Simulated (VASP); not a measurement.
## GaP: single point with PBE

The system is GaP.

```
Ga P
1.0
     3.84211    0.05110    0.00000
    -1.87680    3.30182    0.00000
     0.00000    0.00000    6.33699
Ga P
2 2
Direct
  0.33362 0.66661 0.00062
  0.66638 0.33339 0.50062
  0.32835 0.66688 0.37438
  0.67165 0.33312 0.87438
```

The cell was built by a generator and needn't be a form met in nature.

The cell isn't the ideal one: shear_xy strain +2.7%.

* Program: VASP 6.6.1
* Task: single point
* Functional: PBE
* Potentials or basis: VASP PAW PBE potentials, release 64 (Ga_d, P)
* Cutoff: 520 eV
* k mesh: 12 × 12 × 4
* Occupations: fermi-dirac, width 0.02 eV
* Spin: no spin polarisation

| Property | Result |
| --- | --- |
| Pressure | 2.5 GPa |
| Largest force | 0.011 eV/Å |
| Band gap on the k mesh | 1.26 eV, indirect (least direct gap 1.27 eV) |

Forces in eV/Å, atoms in the order of the input:
```
Ga  -0.007 -0.001  0.000
Ga   0.007  0.001  0.000
P   -0.011  0.000  0.000
P    0.011  0.000  0.000
```

Stress tensor (GPa, compression positive):
```
 2.51 -1.45  0.00
-1.45  2.58  0.00
 0.00  0.00  2.42
```

Levels at points of the mesh, in eV from the valence-band top:
```
           k point  band 14  band 15  band 16  band 17  band 18  band 19  band 20  band 21  band 22  band 23
(0.00, 0.00, 0.00)    -1.43    -1.21    -0.27    -0.17     0.00     1.27     1.73     3.48     3.69     3.94
(0.50, 0.00, 0.00)    -5.80    -4.30    -2.68    -2.59    -1.15     1.64     2.99     3.81     4.69     5.72
(0.00, 0.50, 0.00)    -5.76    -4.28    -2.83    -2.55    -1.29     1.45     2.78     3.72     4.55     5.77
(0.50, 0.50, 0.00)    -5.72    -4.27    -2.98    -2.51    -1.43     1.26     2.57     3.62     4.41     5.82
(0.00, 0.00, 0.50)    -4.11    -0.89    -0.89    -0.68    -0.68     2.04     2.04     4.27     4.27     4.43
(0.50, 0.00, 0.50)    -6.84    -2.27    -2.27    -2.04    -2.04     1.69     1.69     3.00     3.00     6.96
(0.00, 0.50, 0.50)    -6.79    -2.27    -2.27    -2.18    -2.18     1.60     1.60     2.95     2.95     6.85
(0.50, 0.50, 0.50)    -6.75    -2.33    -2.33    -2.26    -2.26     1.50     1.50     2.93     2.93     6.75
```

It took 5.8 min on 1 thread of Intel(R) Xeon(R) Platinum 8488C (Sapphire Rapids), with other jobs on the host, peak memory 0.47 GiB.

A k mesh can miss the band edges.
